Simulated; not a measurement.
An input for a plane-wave PAW code:

```yaml
crystal:
  lattice:
    - [0.0, 3.5490198801, 3.5490198801]
    - [3.5490198801, 0.0, 3.5490198801]
    - [3.5490198801, 3.5490198801, 0.0]
  atoms:
    - { symbol: Cs, position: [0.5, 0.5, 0.5] }
    - { symbol: Cl, position: [0.0, 0.0, 0.0] }
basis:
  ecutwfc: 500
  ecutrho_ratio: 4
kpoints:
  mp_grid: { grid: [6, 6, 6] }
hamiltonian:
  xc: r2scan
scf:
  occupations: { method: gaussian, width: 0.05 }
output:
  forces: true
  stress: true
  eigenvalues: true
  write_density: true
  write_potential: true
  elf: true
  volumetric_format: npy
```

Launched as:
```sh
dft run input.yaml --threads 2 --pin off --max-ram 2662MiB --backend cpu --events-out ev --progress --plain --runs-dir out
```

The start was a prototype's sites filled with these elements; the Crystallography Open Database holds the compound in this structure.

Output, machine lines left out:

```
Pseudopotentials: kind: paw
Pseudopotential: Cs, paw, valence charge 9, recommended cutoff 500 eV (meta_gga), Cs.paw
Pseudopotential: Cl, paw, valence charge 7, recommended cutoff 500 eV (meta_gga), Cl.paw
Crystal: 2 atoms, lattice volume = 89.404 Å³
Basis set: ecut = 500 eV, 2229 PW (Γ), exchange–correlation on 160×160×160 points (64 copies of the dense FFT grid, shifted against one another)
Bands: 12, of which v1, the nominal top of the filled ones, is band 8 counted from 1 (7 counted from 0)
Symmetry: 48 space group operations
Space group: Fm-3m (ITA 225), of the structure as read, at distance tolerance 4.5e-5 Å
k-points: 16 of 216
Initial density: superposition of atomic densities (neutral atoms: chi_scale 0, normalization atom), corrected by the library's trained network
Initial wavefunctions: pseudopotential atomic-orbital guess
Functional: x = r2scan, c = r2scan; τ floored in thin density (d = 2e-4 eV/Å³)
```

```
SCF iter   1: F=—  HF=-6773.903266 eV  |F-HF|=—  |Δ(HF+E_count)|=         —  Δρ=3.30e-3  dr2=7.32e-3  dr2_τ=1.13e-3
SCF iter   2: F=—  HF=-6773.924872 eV  |F-HF|=—  |Δ(HF+E_count)|=   2.16e-2  Δρ=1.35e-3  dr2=9.50e-4  dr2_τ=9.05e-5
SCF iter   3: F=—  HF=-6773.924972 eV  |F-HF|=—  |Δ(HF+E_count)|=   1.01e-4  Δρ=4.21e-4  dr2=1.16e-4  dr2_τ=2.37e-5
SCF iter   4: F=—  HF=-6773.924971 eV  |F-HF|=—  |Δ(HF+E_count)|=   1.24e-6  Δρ=1.29e-4  dr2=8.46e-6  dr2_τ=9.63e-7
SCF iter   5: F=—  HF=-6773.924976 eV  |F-HF|=—  |Δ(HF+E_count)|=   5.09e-6  Δρ=1.79e-5  dr2=2.18e-7  dr2_τ=1.57e-8
SCF iter   6: F=-6773.924977 eV  HF=-6773.924977 eV  |F-HF|=4.71e-9  |Δ(HF+E_count)|=   2.92e-7  Δρ=2.81e-6  dr2=8.27e-9  dr2_τ=5.83e-10
```

```
SCF 1 converged in 6 iterations: F = -6773.924977 eV  dr2 = 8.27e-9
SCF converged after 6 iterations
Free energy (F): -6773.924977 eV
E sigma→0 (E₀):  -6773.924977 eV
Fermi energy:    3.197303 eV
--- Forces (eV/Å), atoms counted from 1 ---
  atom   1  Cs     0.00000000     0.00000000     0.00000000
  atom   2  Cl     0.00000000     0.00000000     0.00000000
--- Stress (GPa, compression-positive) ---
       -0.501652       0.000000       0.000000
        0.000000      -0.501652       0.000000
        0.000000       0.000000      -0.501652
  P = ⅓ Tr σ = -0.5017 GPa (-5.017 kbar)
```

In short (r²SCAN): pressure -0.5 GPa, gap on the mesh 5.38 eV.

It ran for 2.4 s on 2 threads of Arm Neoverse V2, on a shared host, peak memory 0.58 GiB.

Absolute energies hang on the potentials; compare differences alone.

Semilocal functionals underestimate band gaps, commonly by a third or more. These numbers lack spin–orbit coupling.
